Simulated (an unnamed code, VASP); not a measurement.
## Fe: VASP beside the unnamed code

INCAR

```
SYSTEM = Fe
ALGO = Normal ; EDIFF = 1E-7
EDIFFG = -0.01 ; ENCUT = 600
GGA = RP ; IBRION = 2
ISIF = 3 ; ISMEAR = -1
LASPH = .TRUE. ; LCHARG = .FALSE.
LREAL = .FALSE. ; LWAVE = .FALSE.
NELM = 60 ; NSW = 80
PREC = Accurate ; SIGMA = 0.1
```

File KPOINTS:

```
k-points
0
G
  15 15 15
  0 0 0
```

The input POSCAR:

```
Fe
1.0
    0.0000000000      1.8057818448      1.8057818448
    1.8057818448      0.0000000000      1.8057818448
    1.8057818448      1.8057818448      0.0000000000
Fe
1
Direct
    0.0000000000      0.0000000000      0.0000000000
```

Input for the unnamed code:

```yaml
crystal:
  lattice:
    - [0.0, 1.8057818448, 1.8057818448]
    - [1.8057818448, 0.0, 1.8057818448]
    - [1.8057818448, 1.8057818448, 0.0]
  atoms:
    - { symbol: Fe, position: [0.0, 0.0, 0.0] }
hamiltonian:
  xc: rpbe
  pseudopotentials:
    kind: paw
    paw:
      Fe: "pseudopotentials/Fe.paw"
basis:
  ecutwfc: 420
  fft_grid_basis: typed
kpoints:
  mp_grid: { grid: [15, 15, 15], shift: [0, 0, 0] }
magnetization:
  spin_polarized: false
scf:
  occupations: { method: fermi_dirac, width: 0.1 }
relax:
  max_steps: 60
  f_tol: 0.01
  cell: {}
```

The cell was built by a generator and needn't be a form met in nature.

Alike in both runs: task relaxation of cell and atoms; functional RPBE; k mesh 15 × 15 × 15; occupations fermi-dirac, width 0.1 eV; no spin polarisation.

```csv
,VASP,unnamed code
version,VASP 6.6.1,unnamed code
potentials or method,"VASP PAW PBE potentials, release 64 (Fe)","plane waves (420 eV) with PAW, scalar-relativistic"
plane-wave cutoff (eV),600,420
valence electrons in the cell,8,16
```

The unnamed code gave:

```
relaxed volume (Å³/atom)                                     : 10.50
relaxed cell length with the largest relative difference (Å) : 2.458
energy change over the relaxation (meV/atom)                 : -103
```

Task: Estimate VASP's values.

Result: Relaxed volume (Å³/atom): 10.47; relaxed cell length with the largest relative difference (Å): 2.456; energy change over the relaxation (meV/atom): -106.

The two sets of potentials don't hold the same shells in valence.

Caveats: the PAW data sets were made with another functional, which shifts forces and pressure a little (VASP); the run has no spin polarisation. Spin polarisation is off, so any magnetic state and its effect on volume and gap are missing.

Run times:

|  | VASP | unnamed code |
| --- | --- | --- |
| wall time | not given | 5.1 s |
| run on | 1 core | 2 threads |
| processor | AMD EPYC 7R13 | Arm Neoverse V1 |
| launch command | `mpirun -np 1 vasp_std > vasp.out` | not recorded |

Each time is that of a single run on a shared host, so it is rough. The unnamed code's time covers its whole relaxation, of 7 steps. The unnamed code was a development build.
